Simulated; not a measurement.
Level of theory: DFT PBE, scalar-relativistic, plane waves, PAW. All cells share a 420 eV cutoff and Γ-centred k meshes spaced at most about 0.3 Å⁻¹ (about 0.25 or finer for metals, 2π included). No spin polarisation.

All energies are static (0 K, no zero-point motion).

Question: Order these relaxed structures of Al3Si2I by energy, lowest first, with the energy over the lowest of them.
A.

```xyz
6
Lattice="8.6420 0.0000 0.0000 0.0000 2.1683 3.7882 0.0000 -2.1683 3.7882" Properties=species:S:1:pos:R:3 pbc="T T T"
Al    0.0000    0.0000    1.5906
Al    6.9936    0.0000    6.6261
Al    1.6483    0.0000    6.6261
Si    1.2009    0.0000    4.0941
Si    7.4410    0.0000    4.0941
I     4.3210    0.0000    5.9562
```

B.

```xyz
6
Lattice="4.1063 0.0000 0.0000 -2.0532 3.5562 0.0000 0.0000 0.0000 8.7849" Properties=species:S:1:pos:R:3 pbc="T T T"
Al    2.0532    1.1854    2.2692
Al    0.0000    2.3708    6.5157
Al    0.0000    0.0000    4.3924
Si    2.0532    1.1854    5.5857
Si    0.0000    2.3708    3.1992
I     0.0000    0.0000    0.0000
```

Answer: A (0 meV/atom), B (137 meV/atom). Forms: A Amm2; B P-3m1. Counting I or Si atoms around Al (for each partner element, those within 1.25 times its shortest distance or 1.15 times the sum of covalent radii, where it is the nearest in units of that sum or under 1.3; a plus sign parts groups by distance over the sum of covalent radii; the shortest distance is added where it exceeds 1.18 times the sum of covalent radii; a slash parts the counts of unlike sites): A has Al 4/6 from 2.8 Å; B has Al 3+3/6. A holds Si–Si pairs (shortest 2.40 Å); in B the shortest Si–Si distance is 3.36 Å. Both come from invented guesses.

These runs have no spin–orbit coupling, which can matter for I. Cells relaxed within their symmetry can be saddle points. Some candidate types were left out of the draw beforehand, so a known form may be missing.
